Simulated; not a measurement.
InGaP2, ordered on the zincblende lattice (R3m) with 8 atoms a cell, relaxed with r2SCAN. Around Ga lie 4 P at 2.35–2.43 Å; around Ga lie 4 P at 2.37–2.43 Å; around In lie 4 P at 2.51–2.56 Å; around In lie 4 P at 2.50–2.54 Å; around P lie 4 Ga at 2.37–2.43 Å; around P lie 3 Ga at 2.43 Å and 1 In at 2.56 Å; around P lie 4 In at 2.51–2.54 Å; around P lie 1 Ga at 2.35 Å and 3 In at 2.50 Å.

Space group R3m:H (No. 160). a = 4.014 Å, b = 4.014 Å, c = 39.520 Å, α = 90.00°, β = 90.00°, γ = 120.00°

| atom | site | symmetry | x | y | z |
| --- | --- | --- | --- | --- | --- |
| Ga | 3a | 3m | 0.0000 | 0.0000 | 0.0024 |
| Ga | 3a | 3m | 0.6667 | 0.3333 | 0.0807 |
| In | 3a | 3m | 0.3333 | 0.6667 | 0.1639 |
| In | 3a | 3m | 0.0000 | 0.0000 | 0.2522 |
| P | 3a | 3m | 0.6667 | 0.3333 | 0.0208 |
| P | 3a | 3m | 0.3333 | 0.6667 | 0.0992 |
| P | 3a | 3m | 0.0000 | 0.0000 | 0.1880 |
| P | 3a | 3m | 0.6667 | 0.3333 | 0.2761 |

4 runs of a plane-wave code on this cell differ in the functional (and in the settings that go with it). Levels are in eV from each run's valence top; v1 is the last filled band, c1 the first empty one.

Run A, mean stress +2.0 GPa (compression positive):

| point | v5 | v3 | v1 | c1 | c2 | c3 |
| --- | --- | --- | --- | --- | --- | --- |
| Γ | -0.52 | -0.23 | 0.00 | 0.76 | 0.93 | 1.87 |
| T | -0.92 | -0.38 | -0.09 | 0.94 | 1.31 | 2.08 |
| H₂ | -3.31 | -2.25 | -1.95 | 2.48 | 2.53 | 3.21 |
| L | -2.23 | -2.02 | -1.22 | 1.53 | 1.93 | 2.32 |

Run B, mean stress 0.0 GPa (compression positive):

| point | v5 | v3 | v1 | c1 | c2 | c3 |
| --- | --- | --- | --- | --- | --- | --- |
| Γ | -0.58 | -0.17 | 0.00 | 2.26 | 2.41 | 3.38 |
| T | -1.01 | -0.41 | -0.10 | 2.41 | 2.82 | 3.58 |
| H₂ | -3.67 | -2.45 | -2.13 | 3.91 | 3.95 | 4.72 |
| L | -2.46 | -2.15 | -1.36 | 2.90 | 3.35 | 3.74 |

Run C, mean stress +0.2 GPa (compression positive):

| point | v5 | v3 | v1 | c1 | c2 | c3 |
| --- | --- | --- | --- | --- | --- | --- |
| Γ | -0.57 | -0.20 | 0.00 | 1.62 | 1.73 | 2.71 |
| T | -0.99 | -0.40 | -0.10 | 1.73 | 2.15 | 2.90 |
| H₂ | -3.59 | -2.42 | -2.10 | 3.23 | 3.27 | 4.02 |
| L | -2.43 | -2.13 | -1.33 | 2.22 | 2.67 | 3.06 |

Run D, mean stress 0.0 GPa (compression positive):

| point | v5 | v3 | v1 | c1 | c2 | c3 |
| --- | --- | --- | --- | --- | --- | --- |
| Γ | -0.54 | -0.23 | 0.00 | 1.20 | 1.25 | 2.25 |
| T | -0.96 | -0.39 | -0.09 | 1.25 | 1.67 | 2.49 |
| H₂ | -3.42 | -2.33 | -2.03 | 2.77 | 2.82 | 3.53 |
| L | -2.32 | -2.07 | -1.27 | 1.77 | 2.22 | 2.63 |

Problem. Match the runs to PBE, r2SCAN, HSE06, PBE0.

Solution. A is PBE, B is PBE0, C is HSE06, D is r2SCAN. In order of the gap: PBE 0.76, r2SCAN 1.20, HSE06 1.62, PBE0 2.26 eV.

No spin polarisation. The prototype was imposed, so other structures may be more stable.

The runs are scalar-relativistic, without spin-orbit coupling.

The stress of a hybrid is loosely converged in these runs.

Wall time of the runs with 8 atoms in the input: PBE band structure, 25 s; r2SCAN single point, 41 s; r2SCAN relaxation, 63 s; PBE relaxation, 2 min; PBE0 single point, 3.7 min; HSE06 single point, 3.8 min. They ran on 4 threads of Arm Neoverse V1. Launch command: `dft run input.yaml --threads 4 --pin off --max-ram 6451MiB --backend cpu --events-out ev --progress --plain --runs-dir out`. The times give a sense of scale, and aren't a controlled comparison. The hosts were shared, and the program was a development build.
